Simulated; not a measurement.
All numbers below come from DFT PBE, scalar-relativistic, plane waves, PAW, and for the lanthanide a 4f-in-core norm-conserving potential. Settings: cutoff 660 eV, Γ-centred meshes spaced at most about 0.3 Å⁻¹, and about 0.25 Å⁻¹ or finer for metals (2π included), Gaussian smearing. No spin polarisation.

These are static total energies at zero pressure.

Compare these two cells of Sr₂PrF₃, each relaxed at this level.

1.

```
CELL_PARAMETERS angstrom
8.01730 0.00000 0.00000
0.00000 8.01730 0.00000
0.00000 0.00000 4.58002
ATOMIC_POSITIONS crystal
Sr 0.00000 0.50000 0.00000
Sr 0.50000 0.00000 0.00000
Pr 0.00000 0.00000 0.00000
F 0.00000 0.00000 0.50000
F 0.00000 0.50000 0.50000
F 0.50000 0.00000 0.50000
```

2.

```
CELL_PARAMETERS angstrom
6.84340 0.00000 0.00000
-3.42170 5.92656 0.00000
0.00000 0.00000 3.42142
ATOMIC_POSITIONS crystal
Sr 0.33333 0.66667 0.00000
Sr 0.66667 0.33333 0.00000
Pr 0.00000 0.00000 0.00000
F 0.50000 0.00000 0.50000
F 0.50000 0.50000 0.50000
F 0.00000 0.50000 0.50000
```

Question: Which is lower in energy, and by how much?

Answer: Cell 1 is lower, by 6 meV/atom. Cell 1 has space group P4/mmm (No. 123), 49.1 Å³/atom and no gap on its mesh; cell 2 has space group P6/mmm (No. 191), 23.1 Å³/atom and no gap. Counting F atoms around Pr and Sr (those within 1.25 times the shortest such distance or 1.15 times the sum of covalent radii, 1.27 where that leaves under three; the shortest distance is added where it exceeds 1.18 times the sum of covalent radii), cell 1 has Sr 2, Pr 2 and cell 2 has Sr 6, Pr 12 from 3.8 Å. The lower one is the more open, so pressure narrows the difference. Both come from invented guesses. The lowest form computed isn't among them: it has space group P4/mmm (No. 123), 25.3 Å³/atom and lies 0.36 eV/atom below the best shown.

For metals, differences of a few meV/atom aren't resolved. Cells relaxed within their symmetry can be saddle points. Some types were kept out of the candidates beforehand, so the set may lack a known form.

The lanthanide is trivalent by construction, without f bands, f moments or other valences.
